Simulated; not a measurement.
The numbers come from plane-wave PAW DFT: PBE, no spin polarisation, 420 eV, 5×5×6 Γ-centred k points, fermi-dirac occupations (width 0.1 eV). Nothing was relaxed.

Computed maps in the lattice plane spanned by a (left to right, 5.76 Å, 17 points from zero) and b (bottom to top, 5.76 Å, 17 points from zero), 120° apart, at height 0.213 along c. The fields are smooth PAW ones with compensation charges, not the true ones near nuclei.

Valence density. Digits on a logarithmic scale: 0 up to 0.03 e/Å³, each further digit a factor of 1.6, 9 from 1.3 e/Å³ up:
```
67999841014899976
79999731137999975
89999520259999855
89996300369998545
78753000357875335
44320000234432123
21100000012222222
00123320001355531
01356531014788741
24799742147999741
48999842379999732
79999732589998523
89998522589985225
89985312577752135
77754322344322345
66555532111235555
66788742002478876
```

ELF. Ten even steps from '0' (0.00) to '9' (0.88):
```
14889850005898841
38659840048956830
78589610169858711
89997300379998303
88863000368884004
45410000145410001
00000000000000000
00013310000156510
00467640004899840
05899850049999940
48989840189999810
89559810599999501
88688400699996004
78873000589850003
34310000144100001
11013410000014310
11378840000488731
```

**Question.** The cell is K2SnF6. Which atoms lie within 0.2 Å of this plane, and where (fractions of a and b)?

**Answer.** F at (0.14, 0.86), F at (0.14, 0.29), F at (0.71, 0.86). The whole cell:
```
K F Sn
1.0
     5.75886    0.00000    0.00000
    -2.87943    4.98732    0.00000
     0.00000    0.00000    4.73968
K F Sn
2 6 1
Cartesian
  -0.0003 3.3250 3.2941
  2.8797 1.6623 1.4456
  -1.6355 4.2691 1.0096
  0.0000 1.4363 1.0096
  1.6355 4.2691 1.0096
  4.5149 0.7182 3.7301
  1.2439 0.7182 3.7301
  2.8794 3.5510 3.7301
  0.0000 0.0000 0.0000
```

Origin: a known structure type with other elements, at an estimated volume, so it need not be a known compound. Caveats: atoms or cell far from equilibrium.

Timing: the run behind this (9 atoms in its input) took 2.6 min of wall time on one thread (processor not recorded). The command was `dft run input.yaml --threads 1 --pin off --max-ram 2560MiB --backend cpu --events-out ev --progress --plain --runs-dir out`. The program was a development build.
